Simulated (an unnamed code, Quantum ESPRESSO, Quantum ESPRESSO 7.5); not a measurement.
**honeycomb InP, 3 layers, AB stacking in an electric field**

Aim: how honeycomb InP, 3 layers, AB stacking screens a field along its normal, and what the field does to its bands.

Method: plane-wave DFT, vdW-DF-cx, GBRV ultrasoft pseudopotentials made under PBE (geometry and cross-check by the unnamed code with PAW datasets; geometry under PBE-D3(BJ)), in Quantum ESPRESSO 7.5.

### Step 1. The starting structure

The cell holds 6 atoms: 3 P and 3 In. Cell: a = 4.250 Å, b = 4.250 Å, c = 25.100 Å, α = 90.0°, β = 90.0°, γ = 120.0°. It derives from InP. Vacuum lies along c.

This sheet is a model structure: its symmetry is held, and its stability is not tested here.

### Step 2. Geometry from the unnamed code

A relaxation in the unnamed code fixes the structure of this slab for the runs on it.

input.yaml

```yaml
crystal:
  lattice:
    - [4.25, 0.0, 0.0]
    - [-2.125, 3.6806079661, 0.0]
    - [0.0, 0.0, 25.1]
  atoms:
    - { symbol: P, position: [0.6666666667, 0.3333333333, 0.3386454183] }
    - { symbol: In, position: [0.3333333333, 0.6666666667, 0.3585657371] }
    - { symbol: P, position: [0.0, 0.0, 0.4900398406] }
    - { symbol: In, position: [0.6666666667, 0.3333333333, 0.5099601594] }
    - { symbol: P, position: [0.6666666667, 0.3333333333, 0.6414342629] }
    - { symbol: In, position: [0.3333333333, 0.6666666667, 0.6613545817] }
kpoints:
  mp_grid: { grid: [6, 6, 1] }
hamiltonian:
  xc: pbe
  dispersion: d3bj
scf:
  occupations: { method: fermi_dirac, width: 0.05 }
  convergence: { dr2_threshold: 1.0e-08 }
efield:
  axis: 3
  dipole_correction: true
  ramp_position: 0.97
  ramp_width: 0.04
relax:
  f_tol: 0.01
  cell: { fix: [c, alpha, beta] }
output:
  write_potential: true
  write_density: true
  volumetric_format: npy
```

Launch:

```bash
$ dft run input.yaml --threads 4 --pin off --max-ram 8192MiB --backend cpu --events-out ev --progress --plain --runs-dir out
```

Numbers of over 12 decimals in the logs are rounded to 6 here.

The program printed:

```text
Warning: relax.cell: scf.convergence.dr2_threshold = 1e-8 eV is looser than the 6e-10 eV advised for a relaxation that steers and ends on the stress (1e-10 eV for each atom of the cell: 6). What an SCF threshold leaves in a stress goes as its square root, and in the free energy as the threshold itself, and one threshold admits the most on a small cell: [figures from the program's tests cut] Set scf.convergence.dr2_threshold to 6e-10 eV or tighter. The threshold is an SCF's pass mark: one that does not reach it within its budget of iterations ends unconverged, or closes short of it on a stop that the run arms, and scf.convergence.dr2_threshold's page says what that costs each kind of run
Engine: dft, aarch64-unknown-linux-gnu
Pseudopotentials: kind: paw
Pseudopotential: P, paw, valence charge 5, recommended cutoff 420 eV (normal), P.paw
Pseudopotential: In, paw, valence charge 13, recommended cutoff 420 eV (normal), In.paw
Functional definition: PBE
  parameter kappa = 0.804
  parameter beta = 0.066725
  exchange = pbe_x(kappa = kappa, mu = beta*pi^2/3)
  correlation = pbe_c(beta = beta)
Crystal: 6 atoms, lattice volume = 392.629 Å³
Basis set: ecut = 420 eV, 7613 PW (Γ), exchange–correlation on 60×60×360 points (8 copies of the dense FFT grid, shifted against one another)
Bands: 33, of which v1, the nominal top of the filled ones, is band 27 counted from 1 (26 counted from 0)
Symmetry: 6 space group operations
Space group: P3m1 (ITA 156), of the structure as read, at distance tolerance 7.3e-5 Å
k-points: 7 of 36 (time reversal used)
Non-local potential: P, projectors of the file, l = 0: 2, l = 1: 2, l = 2: 2
Non-local potential: In, projectors of the file, l = 0: 2, l = 1: 2, l = 2: 2, l = 3: 2
PAW form: soft (Blöchl's): semilocal exchange-correlation on the pseudo side does not see the compensation charge
PAW one-centre angular grid: P, 110 points (default); XC on 64 Gauss nodes
PAW one-centre angular grid: In, 590 points (default); XC on 64 Gauss nodes
Initial density: superposition of atomic densities (neutral atoms: chi_scale 0, normalization atom), corrected by the library's trained network
Initial wavefunctions: pseudopotential atomic-orbital guess
Functional: x = pbe(κ = 0.804, μ = 0.219515), c = pbe(β = 0.066725)
SCF iter   1: F=—  HF=-19060.967007 eV  |F-HF|=—  |Δ(HF+E_count)|=         —  Δρ=2.54e-3  dr2=4.24e-1  ethr=1.77e-3  p=0.113 e·Å  D=5.19e-2 V/Å  ΔV_dip=-1.30 eV  dr2_dipole=2.22e-1  V_vac-E_F(+/−)=3.96/5.27 eV  ⟨swp⟩=11.0  Hψ=1236  notcnv=0
efield: sawtooth ramp at fractional position 0.9700 (set: `efield.ramp_position`, or a place that a band, a saddle search or an elastic batch's reference lends), width 0.0400; the density the first Hamiltonian is built on has a dipole p = 0.113 e·Å; the dipole correction subtracts the counter field D = 5.19e-2 V/Å, which shifts the + side's vacuum level by -1.30 eV against the − side's; the planar-averaged density in the ramp window peaks in size at 2.1e-5 e/Å³
preconditioner: auto → Resta (q_TF=auto, 1.960 Å⁻¹)  ε∞=2.2  [insulator: Δε(μ)=0.538 eV  Ē_g=12.596 eV  σ=0.050 eV  W_gap=0.99  n_scr=56 (ndim 8)  ℏωp=13.8 eV  f_vac=0.527  D(μ)=0.03/eV (n_scr^D=0)  ε∞_Penn≈2.2  vacuum switching on, ρ_ref=1.2e-2 e/Å³]
SCF iter   2: F=—  HF=-19061.617770 eV  |F-HF|=—  |Δ(HF+E_count)|=   6.51e-1  Δρ=1.91e-2  dr2=4.49e1  ethr=7.86e-4  p=0.357 e·Å  D=1.64e-1 V/Å  ΔV_dip=-4.13 eV  dr2_dipole=2.75e1  V_vac-E_F(+/−)=2.16/6.29 eV  ⟨swp⟩=4.4  Hψ=479  notcnv=0  defer=5  recentre
preconditioner: auto → LDOS  [metal: Δε(μ)=0.145 eV  Ē_g=12.323 eV  σ=0.050 eV  W_gap=0.49  n_scr=56 (ndim 8)  ℏωp=13.8 eV  f_vac=0.527  D(μ)=4.99/eV (n_scr^D=12)  β→1.0]
SCF iter   3: F=—  HF=-19060.957953 eV  |F-HF|=—  |Δ(HF+E_count)|=   6.60e-1  Δρ=2.13e-3  dr2=3.41e-1  ethr=7.86e-4  p=0.120 e·Å  D=5.53e-2 V/Å  ΔV_dip=-1.39 eV  dr2_dipole=1.82e-1  V_vac-E_F(+/−)=3.92/5.30 eV  ⟨swp⟩=3.7  Hψ=420  notcnv=0  defer=2
SCF iter   4: F=—  HF=-19060.936488 eV  |F-HF|=—  |Δ(HF+E_count)|=   2.15e-2  Δρ=1.76e-3  dr2=2.19e-1  ethr=6.32e-4  p=0.142 e·Å  D=6.53e-2 V/Å  ΔV_dip=-1.64 eV  dr2_dipole=1.17e-1  V_vac-E_F(+/−)=3.78/5.42 eV  ⟨swp⟩=1.0  Hψ=287  notcnv=0  defer=3
SCF iter   5: F=—  HF=-19060.913842 eV  |F-HF|=—  |Δ(HF+E_count)|=   2.26e-2  Δρ=8.58e-4  dr2=3.27e-2  ethr=4.05e-4  p=0.176 e·Å  D=8.09e-2 V/Å  ΔV_dip=-2.03 eV  dr2_dipole=1.70e-2  V_vac-E_F(+/−)=3.55/5.59 eV  ⟨swp⟩=2.6  Hψ=258  notcnv=0  defer=3
SCF iter   6: F=—  HF=-19060.912662 eV  |F-HF|=—  |Δ(HF+E_count)|=   1.18e-3  Δρ=4.57e-4  dr2=1.44e-2  ethr=6.05e-5  p=0.216 e·Å  D=9.96e-2 V/Å  ΔV_dip=-2.50 eV  dr2_dipole=8.31e-3  V_vac-E_F(+/−)=3.16/5.67 eV  ⟨swp⟩=3.1  Hψ=437  notcnv=0  defer=5
SCF iter   7: F=—  HF=-19060.911814 eV  |F-HF|=—  |Δ(HF+E_count)|=   8.48e-4  Δρ=2.83e-4  dr2=7.73e-3  ethr=2.67e-5  p=0.213 e·Å  D=9.81e-2 V/Å  ΔV_dip=-2.46 eV  dr2_dipole=4.55e-3  V_vac-E_F(+/−)=3.20/5.67 eV  ⟨swp⟩=1.3  Hψ=237  notcnv=0  defer=5
SCF iter   8: F=—  HF=-19060.911395 eV  |F-HF|=—  |Δ(HF+E_count)|=   4.20e-4  Δρ=2.00e-4  dr2=4.62e-3  ethr=1.43e-5  p=0.210 e·Å  D=9.70e-2 V/Å  ΔV_dip=-2.43 eV  dr2_dipole=2.79e-3  V_vac-E_F(+/−)=3.23/5.66 eV  ⟨swp⟩=1.1  Hψ=227  notcnv=0  defer=5
SCF iter   9: F=—  HF=-19060.911117 eV  |F-HF|=—  |Δ(HF+E_count)|=   2.78e-4  Δρ=1.48e-4  dr2=2.69e-3  ethr=8.55e-6  p=0.208 e·Å  D=9.60e-2 V/Å  ΔV_dip=-2.41 eV  dr2_dipole=1.62e-3  V_vac-E_F(+/−)=3.25/5.66 eV  ⟨swp⟩=1.1  Hψ=227  notcnv=0  defer=5
SCF iter  10: F=—  HF=-19060.910740 eV  |F-HF|=—  |Δ(HF+E_count)|=   3.76e-4  Δρ=4.25e-5  dr2=1.06e-5  ethr=4.98e-6  p=0.201 e·Å  D=9.28e-2 V/Å  ΔV_dip=-2.33 eV  dr2_dipole=1.07e-6  V_vac-E_F(+/−)=3.32/5.65 eV  ⟨swp⟩=2.0  Hψ=259  notcnv=0  defer=5
SCF iter  11: F=—  HF=-19060.910736 eV  |F-HF|=—  |Δ(HF+E_count)|=   4.16e-6  Δρ=1.18e-5  dr2=1.01e-6  ethr=1.96e-8  p=0.201 e·Å  D=9.28e-2 V/Å  ΔV_dip=-2.33 eV  dr2_dipole=3.41e-8  V_vac-E_F(+/−)=3.32/5.65 eV  ⟨swp⟩=3.3  Hψ=394  notcnv=0  defer=5
SCF iter  12: F=—  HF=-19060.910583 eV  |F-HF|=—  |Δ(HF+E_count)|=   1.54e-4  Δρ=4.22e-6  dr2=1.46e-7  ethr=1.87e-9  p=0.201 e·Å  D=9.28e-2 V/Å  ΔV_dip=-2.33 eV  dr2_dipole=2.26e-8  V_vac-E_F(+/−)=3.32/5.65 eV  ⟨swp⟩=2.1  Hψ=326  notcnv=0  defer=5
SCF iter  13: F=—  HF=-19060.910583 eV  |F-HF|=—  |Δ(HF+E_count)|=   7.81e-8  Δρ=1.72e-6  dr2=2.58e-8  ethr=2.70e-10  p=0.201 e·Å  D=9.28e-2 V/Å  ΔV_dip=-2.33 eV  dr2_dipole=2.80e-10  V_vac-E_F(+/−)=3.32/5.65 eV  ⟨swp⟩=2.4  Hψ=344  notcnv=0  defer=5
[...]
relax step   6: F+E_penalty+E_count = -19061.09382042 eV  Δ(F+E_penalty+E_count) = -2.615e-4 eV  max|allowed force component| = 2.505e-2 eV/Å  Δτ_max = 0.0291 Å  P = +0.023 GPa  Ω = 383.656 Å³  energy of the carried Pulay correction = +8.032e-4 eV  fix = [c, alpha, beta]  reactions: c +0.044 GPa  (7 SCF iters, accepted)
[...]
relax step   7: F+E_penalty+E_count = -19061.09416998 eV  Δ(F+E_penalty+E_count) = -3.496e-4 eV  max|allowed force component| = 5.917e-3 eV/Å  Δτ_max = 0.0194 Å  P = -0.016 GPa  Ω = 383.581 Å³  energy of the carried Pulay correction = +8.100e-4 eV  fix = [c, alpha, beta]  reactions: c -0.001 GPa  (7 SCF iters, accepted)
Initial wavefunctions: pseudopotential atomic-orbital guess (no wavefunctions were taken with the density)
iter 1 solved again at ethr=8.66e-6 eV; its pass at ethr=3.10e-3 eV (dr2=4.68e-3 eV) is discarded
SCF iter   1: F=—  HF=-19061.093495 eV  |F-HF|=—  |Δ(HF+E_count)|=         —  Δρ=2.68e-5  dr2=7.88e-7  ethr=8.66e-6  p=0.221 e·Å  D=1.04e-1 V/Å  ΔV_dip=-2.62 eV  dr2_dipole=2.98e-9  V_vac-E_F(+/−)=3.05/5.67 eV  ⟨swp⟩=3.1  Hψ=1730  notcnv=0
efield: sawtooth ramp at fractional position 0.9700 (set: `efield.ramp_position`, or a place that a band, a saddle search or an elastic batch's reference lends), width 0.0400; the density the first Hamiltonian is built on has a dipole p = 0.221 e·Å; the dipole correction subtracts the counter field D = 1.04e-1 V/Å, which shifts the + side's vacuum level by -2.62 eV against the − side's; the planar-averaged density in the ramp window peaks in size at 1.3e-7 e/Å³
eigensolver tolerance schedule: the retry pair's looser diagonalisation over-reported the residual by 5933.54 of it (diagonalisation noise at an unbounded share of the residual, at the tolerance the schedule requests for it); recorded, not acted on — ethr = c·dr2/N_el stays at c = 1.0e-1
preconditioner: auto → LDOS  [insulator: Δε(μ)=0.200 eV  Ē_g=12.569 eV  σ=0.050 eV  W_gap=0.72  n_scr=56 (ndim 8)  ℏωp=13.9 eV  f_vac=0.555  D(μ)=0.69/eV (n_scr^D=4)  ε∞_Penn≈2.2  β→1.0]
SCF iter   2: F=—  HF=-19061.093362 eV  |F-HF|=—  |Δ(HF+E_count)|=   1.34e-4  Δρ=2.19e-5  dr2=1.65e-6  ethr=1.46e-9  p=0.221 e·Å  D=1.04e-1 V/Å  ΔV_dip=-2.62 eV  dr2_dipole=9.25e-8  V_vac-E_F(+/−)=3.05/5.67 eV  ⟨swp⟩=4.4  Hψ=774  notcnv=0
SCF iter   3: F=—  HF=-19061.093361 eV  |F-HF|=—  |Δ(HF+E_count)|=   6.18e-7  Δρ=4.34e-6  dr2=6.41e-8  ethr=1.46e-9  p=0.221 e·Å  D=1.04e-1 V/Å  ΔV_dip=-2.62 eV  dr2_dipole=1.03e-8  V_vac-E_F(+/−)=3.05/5.67 eV  ⟨swp⟩=2.0  Hψ=419  notcnv=0
SCF iter   4: F=—  HF=-19061.093361 eV  |F-HF|=—  |Δ(HF+E_count)|=   5.00e-9  Δρ=9.58e-7  dr2=1.16e-8  ethr=1.19e-10  p=0.221 e·Å  D=1.04e-1 V/Å  ΔV_dip=-2.62 eV  dr2_dipole=3.12e-9  V_vac-E_F(+/−)=3.05/5.67 eV  ⟨swp⟩=2.0  Hψ=294  notcnv=0
SCF iter   5: F=-19061.093361 eV  HF=-19061.093361 eV  |F-HF|=9.50e-10  |Δ(HF+E_count)|=  5.28e-10  Δρ=5.20e-7  dr2=1.70e-9  ethr=1.85e-11  p=0.221 e·Å  D=1.04e-1 V/Å  ΔV_dip=-2.62 eV  dr2_dipole=3.99e-12  V_vac-E_F(+/−)=3.05/5.67 eV  ⟨swp⟩=13.1  Hψ=1764  notcnv=0
SCF 8 converged in 5 iterations: F = -19061.093361 eV  dr2 = 1.70e-9
relax step   8: F+E_penalty+E_count = -19061.09336104 eV  Δ(F+E_penalty+E_count) = +8.089e-4 eV  max|allowed force component| = 5.834e-3 eV/Å  Δτ_max = 0.0000 Å  P = -0.016 GPa  Ω = 383.581 Å³  fix = [c, alpha, beta]  reactions: c -0.002 GPa  stress off target by 2.31e-2 GPa on what of the cell is left free  SCF on the basis re-selected at this cell (its energy is not comparable with the rows above)  (5 SCF iters)
basis re-selected at this cell: Δ(F+E_penalty+E_count) = +8.089e-4 eV, ΔP = -0.001 GPa vs the last step (what re-selecting the basis moved, of the pressure what is left beyond the Pulay correction that the steps carried, after the strain that the cell walked since its last selection, with what the two solves' SCF thresholds leave and, on support functions, any second-order correction that the steps lacked; it is no m [...]
WARN: The output density's exchange-correlation potential varies sharply where the density is thin. Do not read a vacuum level from v_tot or v_xc, or from such a field of the output density. On a cell that repeats whose density bears no net charge and no dipole along the vacuum's axis use v_es (v_loc + v_h of the components); under efield.dipole_correction with no amplitude use v_es + v_field, which holds any externa [...]
SCF converged after 5 iterations
Free energy (F): -19061.093361 eV
Harris-Foulkes:  -19061.093361 eV  (|F-HF|=9.50e-10)
Internal energy: -19061.085646 eV  (E = F + TS)
E sigma→0 (E₀):  -19061.089504 eV
Entropy (-TS):   -0.007715 eV (-1.286 meV/atom)
Fermi energy:    0.213043 eV
Dipole field:    D = 0.104314 V/Å  (p = 0.221125 e·Å, saw-weighted, corrected)
Work function:   Φ+ = 3.0526 eV   Φ− = 5.6709 eV
Levels:          The Fermi level and band energies are counted from a zero that moves with the ramp; work functions are not
--- Per-component energies (eV) ---
  E_band       = -537.932640
  E_kinetic    = 934.236250
  E_local      = -30958.127420  (includes V_loc(G=0)·N_el)
  E_nonlocal   = 1203.584139
  E_hartree    = 14846.425858
  E_xc         = -827.126797
  E_vxc        = -475.696645  (∫ρ·V_xc dr)
  E_paw        = -14172.786299  (= ΣΔE_a)
  E_vpaw       = -932.589881  (= ΣTr[D̂ρ^β])
  E_aug_tail   = 0.000088  (compensation charges beyond the density's cutoff)
  E_efield     = 0.011533  (sawtooth field / dipole correction)
  E_vefield    = -2.191601  (∫n·V_field dr)
  E_ewald      = 9914.119043
  E_disp       = -1.422041  (pairwise vdW)
  E_smearing   = -0.007715  (= −TS)
  E_closure    = 0.000000  (closes the sum)
  Σ components = -19061.093361   (vs F -19061.093361, Δ=0.00e0)
--- Forces (eV/Å), atoms counted from 1 ---
  atom   1  P      0.00000000    -0.00000000     0.00049382
  atom   2  In    -0.00000000     0.00000000    -0.00254513
  atom   3  P      0.00000000    -0.00000000     0.00583321
  atom   4  In    -0.00000000     0.00000000    -0.00377432
  atom   5  P      0.00000000    -0.00000000    -0.00163713
  atom   6  In    -0.00000000     0.00000000     0.00162218
  max |Σ_I F_I| component: 7.37e-6 eV/Å
--- Stress (GPa, compression-positive) ---
       -0.023112      -0.000000      -0.000000
       -0.000000      -0.023112       0.000000
       -0.000000       0.000000      -0.001919
  P = ⅓ Tr σ = -0.0160 GPa (-0.160 kbar)
--- Band table (eV; the first three rows and the last of 7) ---
  k-point 0: bands = [... 23 lower, -0.3976, -0.3976, 0.0424, 0.0424, 0.2764, 1.1443, 1.5299, 1.8695, ... 2 higher]
  k-point 1: bands = [... 23 lower, -1.4584, -0.8324, -0.2907, -0.2515, 0.8311, 1.7166, 2.4352, 2.6937, ... 2 higher]
  k-point 2: bands = [... 23 lower, -1.4757, -1.3318, -0.8581, -0.1915, 0.5934, 1.4606, 1.9782, 2.8449, ... 2 higher]
  k-point 6: bands = [... 23 lower, -2.7363, -2.3306, -0.5046, 0.0759, 0.3834, 2.1083, 3.0326, 3.6032, ... 2 higher]
--- Relaxed structure (7 steps of the walk, 7 accepted, 1 SCFs on fresh bases) ---
  F+E_penalty+E_count = -19061.09336104 eV   max|allowed force component| = 5.834e-3 eV/Å   (the final SCF, on the basis selected at the relaxed cell)
  cell:  # Å, volume = 383.5809 Å³
    - [4.200745, 0, 0]
    - [-2.100372, 3.637952, 0]
    - [0, 0, 25.1]
  atoms:
    - { symbol: P, position: [0.666667, 0.333333, 0.352933] }
    - { symbol: In, position: [0.333333, 0.666667, 0.376196] }
    - { symbol: P, position: [-2.673302170689894e-17, -1.850371707681668e-17, 0.485324] }
    - { symbol: In, position: [0.666667, 0.333333, 0.513486] }
    - { symbol: P, position: [0.666667, 0.333333, 0.623512] }
    - { symbol: In, position: [0.333333, 0.666667, 0.648548] }
```

The job ended after 18 s (4 threads of Arm Neoverse V2, shared host; peak memory 0.67 GiB; 67 s of CPU time).

Step by step:

```
step  energy less that of the first step (eV)  largest force component (eV/Å)  pressure (GPa)  volume (Å³)
   1                                   0.0000                          0.3475           -0.68       392.63
   2                                  -0.1231                          0.1703           -0.13       385.10
   3                                  -0.1608                          0.2772            0.04       383.03
   4                                  -0.1707                          0.1874            0.02       382.47
   5                                  -0.1830                          0.0313            0.01       383.82
   6                                  -0.1832                          0.0250            0.02       383.66
   7                                  -0.1836                          0.0059           -0.02       383.58
  8*                                  -0.1828                          0.0058           -0.02       383.58
```

Relaxation steps marked * repeat the geometry before them on a plane-wave basis chosen anew for their cell, so energy and pressure can jump there.

Forces are held to the 6 operations that the run works with; a distortion that breaks them can't arise in this run.

```
cell as run  before  after  change
      a (Å)   4.250  4.201  -1.2 %
      b (Å)   4.250  4.201  -1.2 %
```

The atoms that moved most (Å, along periodic axes as changes of fractional coordinates times the final cell, across vacuum about the mean position):

```
atom     dx     dy      dz  length
  P5  0.000  0.000  -0.450   0.450
 In2  0.000  0.000   0.443   0.443
  P1  0.000  0.000   0.359   0.359
 In6  0.000  0.000  -0.321   0.321
  P3  0.000  0.000  -0.118   0.118
 In4  0.000  0.000   0.089   0.089
```

Final coordinates:

```xyz
6
Lattice="4.2007 0.0000 0.0000 -2.1004 3.6380 0.0000 0.0000 0.0000 25.1000" Properties=species:S:1:pos:R:3
P     2.1004    1.2127    8.8586
In    0.0000    2.4253    9.4425
P     0.0000    0.0000   12.1816
In    2.1004    1.2127   12.8885
P     2.1004    1.2127   15.6502
In    0.0000    2.4253   16.2786
```

This step gave:

* free energy: -19061.0934 eV
* energy at zero smearing: -19061.0895 eV
* smearing term TS: 0.007715 eV
* Fermi energy: 0.2130 eV
* gap by band count: 0.2005 eV
* symmetry operations: 6
* dipole along the normal: 0.2211 e·Å
* vacuum level at the upper face over a Fermi level inside the gap: 3.053 eV
* vacuum level at the lower face over a Fermi level inside the gap: 5.671 eV

(Part 1 of 7 ends here.)

[Logs are printed without paths, hosts, clocks, repeated set-up lines and the standing remarks that a program may print on its own settings, such as how far it seeks lower states.]

[Hosts, paths, dates, database ids (printed as entryN), source tags and the programs' standing remarks are cut or masked in the printed files.]

[Maps of the electrostatic potential energy from the unnamed code leave out the sawtooth potential of an applied field or a dipole correction, so their vacuum need not be flat; planar profiles and work functions include it.]
